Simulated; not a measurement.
The elements of this relaxed trial crystal are hidden behind letters.

```
lattice vectors (Å)
   0.0000    2.5836    2.5836
   2.5836    0.0000    2.5836
   2.5836    2.5836    0.0000
fractional positions
X 0.0000 0.0000 0.0000
Z 0.5000 0.5000 0.5000
```

Theory: DFT PBE, scalar-relativistic, plane waves, PAW. Plane waves to 420 eV, a 16×16×16 mesh through Γ for the 2-atom cell and 0.10 eV Gaussian smearing; collinear spin.

| Item | Value |
| --- | --- |
| Space group | Fm-3m (No. 225) |
| Conventional cell | a = 5.167 Å |
| Volume per atom | 17.25 Å³ |
| Density | 6.25 g/cm³ |
| Formation energy | −0.06 eV/atom |
| Gap on the 16×16×16 mesh of the 2-atom cell | 0 eV (a metal) |
| Net moment per atom | 1.85 μB |

Energies are uncorrected and count from the elements' standard states at the same level.

Question: X is a d-block element of period 4 and Z is a p-block element of period 4. Which elements are they?

Answer: X = Mn, Z = As, so the formula is MnAs, here in the rock salt type. Density times volume gives a mean mass of 6.25 × 17.25/1.6605 = 64.9 u per atom, and this set has 64.9 u. Mn has 6 As at 2.58 Å; around As lie 6 Mn at 2.58 Å. Other sets within the hints have nearly the same mass, so mass alone doesn't settle it; this one was computed.

The magnetic state reached may not be the lowest. Symmetry constrained the relaxation, so the result can be a saddle point. Another cell of the same search, in P6_3/mmc, lies 149 meV/atom lower, so this cell isn't the stable form at this level.

Time and hardware: 3 of the runs behind this (PBE cell relaxation; inputs of 2 to 4 atoms) needed 24 to 39 s of wall time each, on one thread of AMD EPYC 9R45 (Zen 5). Launch command: `dft run input.yaml --threads 1 --pin off --max-ram 2560MiB --backend cpu --events-out ev --progress --plain --runs-dir out`. The hosts were shared, so the times are rough. The program was a development build.
